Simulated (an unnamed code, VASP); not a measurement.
**MgTe in VASP and in the unnamed code**

```
CELL_PARAMETERS angstrom
0.00000 2.91203 2.97540
2.91203 0.00000 2.97540
2.91203 2.91203 0.00000
ATOMIC_POSITIONS crystal
Mg 0.00000 0.00000 0.00000
Te 0.50000 0.50000 0.50000
```

Change from the starting cell: biaxial_xy strain -2.1%.

Alike in both runs: task single point; functional HSE06; k mesh 6 × 6 × 6; no spin polarisation.

|  | VASP | unnamed code |
| --- | --- | --- |
| version | VASP 6.6.1 | unnamed code |
| potentials or method | VASP PAW PBE potentials, release 64 (Mg, Te) | plane waves, PAW |
| plane-wave cutoff (eV) | 520 | 420 |
| occupations | gaussian, width 0.01 eV | fixed |
| valence electrons in the cell | 8 | 26 |

|  | VASP | unnamed code | unnamed code less VASP |
| --- | --- | --- | --- |
| gap on the k mesh at the Fermi level (eV) | 0.94 | 0.98 | +0.038 |
| pressure (GPa) | 1.6 | 1.8 | +0.27 |
| largest component of the traceless stress (GPa) | 1.14 | 1.16 | +0.017 |

The two sets of potentials don't hold the same shells in valence. The unnamed code warned: «stress_exchange_threshold_loose».

Caveats: the PAW data sets were made with another functional, which shifts forces and pressure a little (VASP); spin-orbit coupling is left out, which moves the levels of the heavy elements. A k mesh can miss the band edges.
